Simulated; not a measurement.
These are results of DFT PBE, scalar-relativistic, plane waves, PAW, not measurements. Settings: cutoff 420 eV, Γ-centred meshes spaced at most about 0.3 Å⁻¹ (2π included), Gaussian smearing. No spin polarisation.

Each guess is relaxed in cell and atoms at zero pressure, on a coarse mesh first where it starts far from rest and then on a converged one. The steps can't lower the symmetry of the start, but it can rise. Energies are static (0 K, no zero-point motion).

Two unrelaxed guesses for Mg₃ZnS₄:

A.

```yaml
crystal:
  lattice:
    - [5.42980, 0.00000, 0.00000]
    - [0.00000, 5.42980, 0.00000]
    - [0.00000, 0.00000, 5.42980]
  atoms:
    - { symbol: Mg, position: [0.50000, 0.00000, 0.50000] }
    - { symbol: Mg, position: [0.50000, 0.50000, 0.00000] }
    - { symbol: Mg, position: [0.00000, 0.50000, 0.50000] }
    - { symbol: Zn, position: [0.00000, 0.00000, 0.00000] }
    - { symbol: S, position: [0.25000, 0.75000, 0.75000] }
    - { symbol: S, position: [0.25000, 0.25000, 0.25000] }
    - { symbol: S, position: [0.75000, 0.75000, 0.25000] }
    - { symbol: S, position: [0.75000, 0.25000, 0.75000] }
```

B.

```yaml
crystal:
  lattice:
    - [5.42980, 0.00000, 0.00000]
    - [0.00000, 5.42980, 0.00000]
    - [0.00000, 0.00000, 5.42980]
  atoms:
    - { symbol: Mg, position: [0.00000, 0.00000, 0.50000] }
    - { symbol: Mg, position: [0.00000, 0.50000, 0.00000] }
    - { symbol: Mg, position: [0.50000, 0.00000, 0.00000] }
    - { symbol: Zn, position: [0.50000, 0.50000, 0.50000] }
    - { symbol: S, position: [0.25000, 0.25000, 0.25000] }
    - { symbol: S, position: [0.25000, 0.75000, 0.75000] }
    - { symbol: S, position: [0.75000, 0.25000, 0.75000] }
    - { symbol: S, position: [0.75000, 0.75000, 0.25000] }
```

Task: Which guess leads to the lower structure, and by how much?

Result: Both fall into one structure. A: P-43m at 20.0 Å³/atom → P-43m at 22.4 Å³/atom; B: P-43m at 20.0 Å³/atom → P-43m at 22.4 Å³/atom. Conventional cell: a = 5.635 Å. Around Mg lie 4 S at 2.46 Å; Zn is surrounded by 4 S at 2.38 Å; S has 1 Zn at 2.38 Å and 3 Mg at 2.46 Å.

```yaml
crystal:
  lattice:
    - [5.63491, 0.00000, 0.00000]
    - [0.00000, 5.63491, 0.00000]
    - [0.00000, 0.00000, 5.63491]
  atoms:
    - { symbol: Mg, position: [0.50000, 0.00000, 0.50000] }
    - { symbol: Mg, position: [0.50000, 0.50000, 0.00000] }
    - { symbol: Mg, position: [0.00000, 0.50000, 0.50000] }
    - { symbol: Zn, position: [0.00000, 0.00000, 0.00000] }
    - { symbol: S, position: [0.24410, 0.75590, 0.75590] }
    - { symbol: S, position: [0.24410, 0.24410, 0.24410] }
    - { symbol: S, position: [0.75590, 0.75590, 0.24410] }
    - { symbol: S, position: [0.75590, 0.24410, 0.75590] }
```

Cells without such a test can be saddle points. Shaken at random and relaxed again, the end of A came back.
